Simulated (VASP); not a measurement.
## Input and output of a VASP PBE single-point calculation on MgSe (strained zincblende)

INCAR

```
ISMEAR = -1
GGA = PE
ENCUT = 520
NBANDS = 11
LWAVE = .FALSE.
LASPH = .TRUE.
IBRION = -1
LCHARG = .TRUE.
NSW = 0
SIGMA = 0.02
EDIFF = 1E-7
LELF = .TRUE.
PREC = Accurate
LREAL = .FALSE.
NELM = 120
ISIF = 2
```

KPOINTS

```
KPOINTS created by Atomic Simulation Environment
0
Gamma
8 8 8
0 0 0
```

KPOINTS_OPT

```
special points
6
Reciprocal
0.0000000000 0.0000000000 0.0000000000 1
-0.5000000000 -0.5000000000 0.0000000000 1
-0.3750000000 -0.3750000000 0.2500000000 1
-0.3750000000 0.0000000000 0.3750000000 1
0.0000000000 0.0000000000 0.5000000000 1
-0.5000000000 -0.2500000000 0.2500000000 1
```

POSCAR

```
Mg Se
 1.0000000000000000
     0.0000000000000000    2.8545998267999999    2.8545998267999999
     2.8545998267999999    0.0000000000000000    2.8545998267999999
     2.8545998267999999    2.8545998267999999    0.0000000000000000
 Mg  Se
   1   1
Cartesian
  0.0000000000000000  0.0000000000000000  0.0000000000000000
  1.4272999134000000  1.4272999134000000  1.4272999134000000
```

VASP ran with the recommended PBE PAW datasets (8 valence electrons in the cell).

Command

```
mpirun -np 1 vasp_std
```

From OUTCAR

```
k-points           NKPTS =     29   k-points in BZ     NKDIM =     29   number of bands    NBANDS=     11

   NELECT =       8.0000    total number of electrons

   dimension x,y,z NGX =    30 NGY =   30 NGZ =   30
   dimension x,y,z NGXF=    60 NGYF=   60 NGZF=   60

  energy-cutoff  :      520.00
  volume of cell :       46.52
      direct lattice vectors                 reciprocal lattice vectors
     0.000000000  2.854599827  2.854599827    -0.175155899  0.175155899  0.175155899
     2.854599827  0.000000000  2.854599827     0.175155899 -0.175155899  0.175155899
     2.854599827  2.854599827  0.000000000     0.175155899  0.175155899 -0.175155899

 k-points in reciprocal lattice and weights: KPOINTS created by Atomic Simulation Env
   0.00000000  0.00000000  0.00000000       0.002
   0.12500000  0.00000000  0.00000000       0.016
   0.25000000  0.00000000  0.00000000       0.016
   0.37500000  0.00000000  0.00000000       0.016
   0.50000000  0.00000000  0.00000000       0.008
   0.12500000  0.12500000  0.00000000       0.012
   0.25000000  0.12500000  0.00000000       0.047
   0.37500000  0.12500000  0.00000000       0.047
   ...

 E-fermi :   1.8629

 k-point     1 :       0.0000    0.0000    0.0000
  band No.  band energies     occupation
      1     -10.5936      2.00000
      2       1.4373      2.00000
      3       1.4373      2.00000
      4       1.4373      2.00000
      5       4.6369      0.00000
      6       8.8619      0.00000
      7       8.8619      0.00000
      8       8.8619      0.00000
      9      12.0246      0.00000
     10      12.0246      0.00000
     11      13.9435      0.00000

 k-point     2 :       0.1250    0.0000    0.0000
  band No.  band energies     occupation
      1     -10.4999      2.00000
      2       0.5895      2.00000
      3       1.3684      2.00000
      4       1.3684      2.00000
      5       5.4041      0.00000
      6       8.7395      0.00000
      7       9.0589      0.00000
      8       9.0589      0.00000
      9      11.4361      0.00000
     10      11.4361      0.00000
     11      13.6179      0.00000

 k-point     3 :       0.2500    0.0000    0.0000
  band No.  band energies     occupation
      1     -10.2561      2.00000
      2      -0.7767      2.00000
      3       1.2152      2.00000
      4       1.2152      2.00000
      5       6.1403      0.00000
      6       9.0967      0.00000
      7       9.0967      0.00000
      8       9.1338      0.00000
      9      11.4720      0.00000
     10      11.4720      0.00000
     11      12.7854      0.00000

 k-point     4 :       0.3750    0.0000    0.0000
  band No.  band energies     occupation
      1      -9.9810      2.00000
      2      -1.8286      2.00000
      3       1.0771      2.00000
      4       1.0771      2.00000
      5       6.1365      0.00000
      6       8.7123      0.00000
      7       8.7123      0.00000
      8       9.9159      0.00000
      9      12.8893      0.00000
     10      12.8893      0.00000
     11      13.0045      0.00000

 k-point     5 :       0.5000    0.0000    0.0000
  band No.  band energies     occupation
      1      -9.8553      2.00000
      2      -2.2250      2.00000
      3       1.0236      2.00000
      4       1.0236      2.00000
      5       6.0651      0.00000
      6       8.5318      0.00000
      7       8.5318      0.00000
      8      10.0786      0.00000
      9      13.9333      0.00000
     10      14.7660      0.00000
     11      14.7660      0.00000

 k-point     6 :       0.1250    0.1250    0.0000
  band No.  band energies     occupation
      1     -10.4687      2.00000
      2       0.5971      2.00000
      3       1.2026      2.00000
      4       1.2026      2.00000
      5       5.6877      0.00000
      6       8.2682      0.00000
      7       9.3744      0.00000
      8       9.3744      0.00000
      9      10.3534      0.00000
     10      12.2966      0.00000
     11      14.8577      0.00000

 k-point     7 :       0.2500    0.1250    0.0000
  band No.  band energies     occupation
      1     -10.2745      2.00000
      2      -0.4261      2.00000
      3       0.9935      2.00000
      4       1.0387      2.00000
      5       6.4636      0.00000
      6       8.1097      0.00000
      7       9.0626      0.00000
      8       9.7239      0.00000
      9      10.6241      0.00000
     10      12.4167      0.00000
     11      14.0837      0.00000

 k-point     8 :       0.3750    0.1250    0.0000
  band No.  band energies     occupation
      1     -10.0059      2.00000
      2      -1.4795      2.00000
      3       0.7817      2.00000
      4       0.8630      2.00000
      5       6.6244      0.00000
      6       8.1772      0.00000
      7       9.2626      0.00000
      8       9.4326      0.00000
      9      11.9695      0.00000
     10      13.5524      0.00000
     11      13.7843      0.00000

 k-point     9 :       0.5000    0.1250    0.0000
  band No.  band energies     occupation
      1      -9.8232      2.00000
      2      -2.0534      2.00000
      3       0.5401      2.00000
      4       0.8704      2.00000
      5       6.6194      0.00000
      6       7.8674      0.00000
      7       9.0401      0.00000
      8      10.4499      0.00000
      9      12.7923      0.00000
     10      14.7046      0.00000
     11      14.7513      0.00000

 k-point    10 :      -0.3750    0.1250    0.0000
  band No.  band energies     occupation
      1      -9.8652      2.00000
      2      -1.9257      2.00000
      3       0.4441      2.00000
      4       1.0098      2.00000
      5       6.7458      0.00000
      6       7.9667      0.00000
      7       8.9417      0.00000
      8      10.3355      0.00000
      9      12.4958      0.00000
     10      13.5432      0.00000
     11      14.8592      0.00000

 k-point    11 :      -0.2500    0.1250    0.0000
  band No.  band energies     occupation
      1     -10.0976      2.00000
      2      -1.1632      2.00000
      3       0.5618      2.00000
      4       1.2157      2.00000
      5       6.8316      0.00000
      6       8.4545      0.00000
      7       9.1873      0.00000
      8       9.1993      0.00000
      9      10.8350      0.00000
     10      13.2143      0.00000
     11      14.0066      0.00000

 k-point    12 :      -0.1250    0.1250    0.0000
  band No.  band energies     occupation
      1     -10.3556      2.00000
      2      -0.1333      2.00000
      3       0.9280      2.00000
      4       1.3726      2.00000
      5       6.2280      0.00000
      6       8.4883      0.00000
      7       9.2466      0.00000
      8       9.2626      0.00000
      9      10.4603      0.00000
     10      11.9055      0.00000
     11      14.4128      0.00000

 k-point    13 :       0.2500    0.2500    0.0000
  band No.  band energies     occupation
      1     -10.1442      2.00000
      2      -0.6431      2.00000
      3       0.7169      2.00000
      4       0.7169      2.00000
      5       6.2973      0.00000
      6       7.3981      0.00000
      7       9.6620      0.00000
      8      10.6633      0.00000
      9      10.6633      0.00000
     10      13.1095      0.00000
     11      16.3151      0.00000

 k-point    14 :       0.3750    0.2500    0.0000
  band No.  band energies     occupation
      1      -9.9253      2.00000
      2      -1.2732      2.00000
      3       0.3533      2.00000
      4       0.5425      2.00000
      5       6.0575      0.00000
      6       7.4477      0.00000
      7       9.7107      0.00000
      8      10.8658      0.00000
      9      12.2172      0.00000
     10      14.1311      0.00000
     11      15.7259      0.00000

 k-point    15 :       0.5000    0.2500    0.0000
  band No.  band energies     occupation
      1      -9.7411      2.00000
      2      -1.6917      2.00000
      3      -0.1902      2.00000
      4       0.5443      2.00000
      5       6.1187      0.00000
      6       8.2190      0.00000
      7       9.7888      0.00000
      8      10.4076      0.00000
      9      13.0069      0.00000
     10      14.8027      0.00000
     11      16.2004      0.00000

 k-point    16 :      -0.3750    0.2500    0.0000
  band No.  band energies     occupation
      1      -9.7191      2.00000
      2      -1.6804      2.00000
      3      -0.5359      2.00000
      4       0.7208      2.00000
      5       6.5230      0.00000
      6       8.5358      0.00000
      7      10.0102      0.00000
      8      10.3446      0.00000
      9      12.4274      0.00000
     10      12.5283      0.00000
     11      15.8357      0.00000

 ...

  Total        2.5826862      2.5826862      2.5826862      0.0000000     -0.0000000     -0.0000000
  in kB       88.9439714     88.9439714     88.9439714      0.0000000     -0.0000000     -0.0000000
  external PRESSURE =      88.9439714 kB  Pullay stress =       0.0000000 kB

 POSITION                                       TOTAL-FORCE (eV/Angst)
 -----------------------------------------------------------------------------------
      0.00000      0.00000      0.00000        -0.000000     -0.000000     -0.000000
      1.42730      1.42730      1.42730         0.000000      0.000000      0.000000
 -----------------------------------------------------------------------------------
    total drift:                                0.000000      0.000000      0.000000

  FREE ENERGIE OF THE ION-ELECTRON SYSTEM (eV)
  ---------------------------------------------------
  free  energy   TOTEN  =        -7.3412871762 eV

  energy  without entropy=       -7.3412871762  energy(sigma->0) =       -7.34128718
```

```json
{
 "gap between bands v and c": "3.20 eV",
 "least direct gap": "3.20 eV",
 "pressure": "8.9 GPa"
}
```

Band v is the last that the valence electrons fill when counted band by band, and c is the next.

The run took about 14 s on one core of a shared host (Intel Xeon Platinum 8488C) and held 0.18 GiB at most.
